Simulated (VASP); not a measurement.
# KI: DFT settings for training a machine-learned force field, 6 variants

KI, Fm-3m (no. 225), 24 atoms in the cell. PBE, machine-learned force field (training under varied DFT settings); PAW potentials I, K_pv (PBE set).

| DFT setting moved | Force error on the training data (meV/Å) | Energy error on the training data (meV/atom) | Change of the training forces when computed anew to a tighter threshold (meV/Å) | MD steps with a DFT calculation | MD steps |
|---|---|---|---|---|---|
| as recommended | 4.8 | 0.144 | 0.41 | 135 | 2000 |
| wider smearing | 4.8 | 0.144 | 0.41 | 135 | 2000 |
| narrow smearing | 4.8 | 0.144 | 0.41 | 135 | 2000 |
| loose EDIFF | 5.9 | 0.313 | 3.64 | 34 | 2000 |
| no real-space projectors, PREC=Accurate | 5.8 | 0.389 | 0.21 | 26 | 2000 |
| low cutoff | 5.9 | 0.170 | 0.39 | 128 | 2000 |

Limits: Each row's error is against its own DFT data and its own structures: it shows how well they can be learned, not how right they are.

## Input of the first row

INCAR.step1:
```
SYSTEM = KI
ALGO     = Normal         ! electronic algorithm
EDIFF    = 1E-6           ! SCF threshold, eV
ENCUT    = 230            ! plane-wave cutoff, eV
GGA      = PE             ! functional
IBRION   = 0              ! ionic algorithm
ISIF     = 2              ! what is computed and relaxed
ISMEAR   = 0              ! smearing method
ISYM     = 0            
KPAR     = 2            
LANGEVIN_GAMMA= 10 10        
LASPH    = .TRUE.         ! aspherical terms in the spheres
LCHARG   = .FALSE.        ! write CHGCAR
LREAL    = Auto         
LWAVE    = .FALSE.        ! write WAVECAR
MDALGO   = 3            
ML_LMLFF = .TRUE.       
ML_MB    = 1200         
ML_MCONF = 600          
ML_MODE  = train        
NCORE    = 4            
NELM     = 80             ! most SCF steps
NELMIN   = 4            
NSW      = 2000           ! ionic steps
NWRITE   = 0            
POTIM    = 2              ! step
PREC     = Normal         ! precision mode
RANDOM_SEED= 479987 0 0   
SIGMA    = 0.05           ! smearing width, eV
TEBEG    = 250          
TEEND    = 500           
```

INCAR.step2:
```
SYSTEM = KI
LCHARG   = .FALSE.        ! write CHGCAR
LWAVE    = .FALSE.        ! write WAVECAR
ML_LMLFF = .TRUE.       
ML_MODE  = refit         
```

INCAR.step3:
```
SYSTEM = KI
ALGO     = Normal         ! electronic algorithm
EDIFF    = 1E-7           ! SCF threshold, eV
ENCUT    = 230            ! plane-wave cutoff, eV
GGA      = PE             ! functional
IBRION   = 11             ! ionic algorithm
ISIF     = 2              ! what is computed and relaxed
ISMEAR   = 0              ! smearing method
ISYM     = 0            
KPAR     = 2            
LASPH    = .TRUE.         ! aspherical terms in the spheres
LCHARG   = .FALSE.        ! write CHGCAR
LREAL    = Auto         
LWAVE    = .FALSE.        ! write WAVECAR
NCORE    = 4            
NELM     = 80             ! most SCF steps
NELMIN   = 4            
NSW      = 5              ! ionic steps
PREC     = Normal         ! precision mode
SIGMA    = 0.05           ! smearing width, eV
```

KPOINTS.step1:
```
k-points
0
Monkhorst-Pack
  2 2 1
```

KPOINTS.step2:
```
k-points
0
Gamma
  1 1 1
```

POSCAR.fr:
```
  0.251611753203    0.234404960096    0.165718469235
  0.290083194103    0.220154000347    0.500422008823
  0.247642815874    0.255426403598    0.817948050768
  0.259000308117    0.730933571121    0.182269677479
  0.211394070322    0.770628978675    0.496891468605
  0.280226740622    0.752561196435    0.832019933472
  0.769210347265    0.297030106238    0.141218376615
  0.755716180105    0.256883088730    0.493569347448
  0.746210112755    0.232914174902    0.831611538381
  0.749874123571    0.769891448234    0.156957776423
  0.722338393601    0.760967698167    0.488869415972
  0.748351410660    0.724801565848    0.840448693139
  0.995901313208    0.021829691070    0.002821830232
  0.003003535480    0.027424465307    0.321960805991
  0.002744368171    0.022291372195    0.646659195978
  0.043489911609    0.518465804213    0.983483895247
  0.045909568797    0.485539089929    0.318132784221
  0.960330181403    0.502849295324    0.677737143191
  0.487095852997    0.004791946358    0.995019680079
  0.515536905946    0.029576361708    0.310075409914
  0.508458916678    0.997169230930    0.665064206981
  0.511961489636    0.473479752231    0.003883790145
  0.495081205862    0.521509892516    0.344248309650
  0.486662635062    0.498472696098    0.673453643046

  0.302748354706    0.231393033659    0.167455917819
  0.307229064590    0.247656229287    0.507451213086
  0.280536481713    0.270438632971    0.829123249252
  0.295226087988    0.714916195263    0.169848660566
  0.260812829472    0.754696585065    0.500112514086
  0.256604368696    0.772077505801    0.821504899026
  0.759597669641    0.265528565736    0.166031736491
  0.758646390278    0.259749283403    0.513525850906
  0.764635610709    0.248363765255    0.837116964482
  0.792726453472    0.698539261806    0.181196603467
  0.769780519556    0.757666978779    0.518732649955
  0.817741184119    0.742037602563    0.836252767806
  0.053962627307    0.028025280716    0.983584628544
  0.984458072550    0.030042802069    0.333077167128
  0.027807426795    0.030675889565    0.645300059985
  0.046624597034    0.462303351241    0.009112194681
  0.029059732664    0.516638715321    0.323396118919
  0.032275140442    0.492306961993    0.670300072886
  0.521342882767    0.988375468709    0.999678650495
  0.547745387866    0.970741570227    0.326557449347
  0.512787227998    0.997009232079    0.684847760423
  0.521532043171    0.530942999487    0.964892696778
  0.517547600188    0.497994010163    0.348447986124
  0.511028195265    0.515338602481    0.664451340567

  0.199838991419    0.254250158748    0.189295650596
  0.260432104020    0.273078012700    0.513240813949
  0.276862137512    0.246405442693    0.840806502935
  0.241693464871    0.761773850492    0.148927025242
  0.270159442801    0.721619968084    0.520832405776
  0.228988073370    0.769456137813    0.823246248066
  0.729014227662    0.215896627253    0.187027800966
  0.787484462160    0.276256264889    0.493400692590
  0.750731376775    0.264236948357    0.868193305119
  0.738230661193    0.780318726570    0.188982579360
  0.753952607585    0.708993883907    0.518403880410
  0.751552512637    0.804628745385    0.836287484682
  0.006305646977    0.005223342971    0.999646165430
  0.975156061729    0.984757226471    0.355016671989
  0.019522152974    0.033044032524    0.645150516781
  0.983222735574    0.524705298746    0.995143958676
  0.994123252404    0.564615206969    0.318722737500
  0.993180604784    0.496572020852    0.710558128771
  0.493421211605    0.991402720093    0.040115639765
  0.413458562579    0.011479733849    0.368352639459
  0.538970903255    0.986168296235    0.662294631442
  0.505708358138    0.563733393329    0.975946454797
  0.524496065219    0.512124778119    0.312580225813
  0.516402304686    0.470571804807    0.676085667349

  0.298215999455    0.279978087627    0.175629815666
  0.303844983703    0.250584251728    0.479818788423
  0.303141394515    0.284572750376    0.812145792270
  0.259429084068    0.810809127845    0.123375291421
  0.284728239877    0.795875176834    0.457404379691
  0.288259852988    0.767576081925    0.814103555940
  0.770590939362    0.276405008403    0.147199822059
  0.771548784651    0.299611937615    0.457184157724
  0.760587979975    0.327940284533    0.793785779357
  0.727973732675    0.775467353339    0.145915514106
  0.800541809601    0.802240307729    0.466278857834
  0.818415052758    0.798759127046    0.783546437516
  0.043196127471    0.060554047424    0.944079519848
  0.074851072746    0.007315051538    0.291307658477
  0.007868487648    0.068159531610    0.619979299990
  0.012854187400    0.543559340757    0.964553713467
  0.989908336721    0.563760317950    0.284113004585
  0.065487300522    0.515522970860    0.618693361387
  0.544981428454    0.064933520868    0.971434697192
  0.586128306317    0.000704336356    0.307176664541
  0.562881980604    0.963315855582    0.657860718639
  0.543780886077    0.558965611955    0.947163897478
  0.484696567874    0.503666503315    0.306645431653
  0.506943769218    0.587557242129    0.626457577749
```

POSCAR.step1:
```
KI
1.0
    0.000000000000      7.065550000000      7.065550000000
    7.065550000000      0.000000000000      7.065550000000
   10.598325000000     10.598325000000      0.000000000000
I K
12 12
Direct
    0.246727264576      0.251163671398      0.161350933887
    0.253504218470      0.247427398171      0.504095322717
    0.252193513892      0.254164766248      0.827428135696
    0.238980293405      0.750546393146      0.175557355982
    0.261723786832      0.739999072172      0.501242285294
    0.252060190684      0.738061801460      0.831486045936
    0.747571182282      0.246371426248      0.165523144835
    0.744879822376      0.250114781656      0.503056304906
    0.744808022486      0.241239574335      0.841492688212
    0.746190647064      0.752338934711      0.163653957831
    0.755401801982      0.744276475794      0.496515932626
    0.745160550482      0.751475037713      0.830627036053
   -0.000165991800      0.002074851542     -0.007561544056
    0.012721870321     -0.006636673931      0.331477450906
    0.004960246269     -0.014315922424      0.664900431388
   -0.008397881336      0.491512318670      0.005845600133
    0.003989638560      0.504179581375      0.329225477331
    0.003483872916      0.487183751574      0.668522340647
    0.503989281853      0.008313210853     -0.007417668405
    0.510637964980     -0.005186870197      0.340008055646
    0.497406055891     -0.002557345197      0.673155297156
    0.504347290229      0.492285237188      0.004746725128
    0.501694957227      0.503478453133      0.332083210034
    0.501931604540      0.500126676234      0.664516368254
```

POSCAR.step2:
```
KI
1.0
    0.0000000000      7.0655500000      7.0655500000
    7.0655500000      0.0000000000      7.0655500000
   10.5983250000     10.5983250000      0.0000000000
I K
12 12
Direct
    0.2500000000      0.2500000000      0.1666666667
    0.2500000000      0.2500000000      0.5000000000
    0.2500000000      0.2500000000      0.8333333333
    0.2500000000      0.7500000000      0.1666666667
    0.2500000000      0.7500000000      0.5000000000
    0.2500000000      0.7500000000      0.8333333333
    0.7500000000      0.2500000000      0.1666666667
    0.7500000000      0.2500000000      0.5000000000
    0.7500000000      0.2500000000      0.8333333333
    0.7500000000      0.7500000000      0.1666666667
    0.7500000000      0.7500000000      0.5000000000
    0.7500000000      0.7500000000      0.8333333333
    0.0000000000      0.0000000000      0.0000000000
    0.0000000000      0.0000000000      0.3333333333
    0.0000000000      0.0000000000      0.6666666667
    0.0000000000      0.5000000000      0.0000000000
    0.0000000000      0.5000000000      0.3333333333
    0.0000000000      0.5000000000      0.6666666667
    0.5000000000      0.0000000000      0.0000000000
    0.5000000000      0.0000000000      0.3333333333
    0.5000000000      0.0000000000      0.6666666667
    0.5000000000      0.5000000000      0.0000000000
    0.5000000000      0.5000000000      0.3333333333
    0.5000000000      0.5000000000      0.6666666667
```

POSCAR.step3:
```
KI
1.0
    0.000000000000      7.065550000000      7.065550000000
    7.065550000000      0.000000000000      7.065550000000
   10.598325000000     10.598325000000      0.000000000000
I K
12 12
Direct
    0.249869333212      0.250334124203      0.159280369436
    0.255167870159      0.246119195434      0.504057708991
    0.251479598513      0.257115769806      0.828363203992
    0.240703199054      0.751378022780      0.173533913960
    0.259443504882      0.737334333383      0.502498469525
    0.249925559058      0.738070958783      0.832225985653
    0.749797041135      0.246068357092      0.165398632437
    0.743621227588      0.251658559951      0.501817297479
    0.743516052524      0.242517195629      0.840274552743
    0.745501435722      0.751207465605      0.162470434154
    0.753111642117      0.742704900175      0.496496193699
    0.744944115081      0.751611217811      0.831612016584
    0.995928998112      0.003304743769      0.993125389767
    0.015080852226      0.992183674930      0.330895392262
    0.000810364959      0.986394325956      0.667271369596
    0.996235858378      0.487817430510      0.004629436168
    0.005054806515      0.499267290616      0.328673234706
    0.997769918484      0.492620178540      0.671146076255
    0.504037231071      0.008887534353      0.996795108851
    0.508590132324      0.993471252187      0.344791822361
    0.495618432918      0.998582900989      0.672693032090
    0.505208506784      0.498939622964      0.000702575816
    0.508125985712      0.501402469334      0.328604169462
    0.503975157618      0.500692091607      0.663305640126
```

Commands (each step's output is kept before the next begins):
```
cat potpaw_PBE.64/I/POTCAR potpaw_PBE.64/K_pv/POTCAR > POTCAR
# POSCAR: the crystal's sites, moved at random by about 0.06 A along each axis
cp INCAR.step1 INCAR
cp KPOINTS.step1 KPOINTS
cp POSCAR.step1 POSCAR
mpirun -np 8 vasp_std > vasp.out
cp ML_ABN ../ML_AB.mesh
cp ML_ABN ML_AB
cp INCAR.step2 INCAR
cp KPOINTS.step2 KPOINTS
cp POSCAR.step2 POSCAR
mpirun -np 8 vasp_gam > vasp.out
# POSCAR.fr: 4 further structures after the one in POSCAR, taken evenly from ML_AB
cp INCAR.step3 INCAR
cp KPOINTS.step1 KPOINTS
cp POSCAR.step3 POSCAR
mpirun -np 8 vasp_std < POSCAR.fr > vasp.out
```

Changes of the last row against the first:
```
(steps 1 and 3)
- ENCUT = 230
+ ENCUT = 140
```

VASP 6.6.1 took 743 s on 8 cores (Intel Xeon 6975P-C (Granite Rapids)), a shared host.
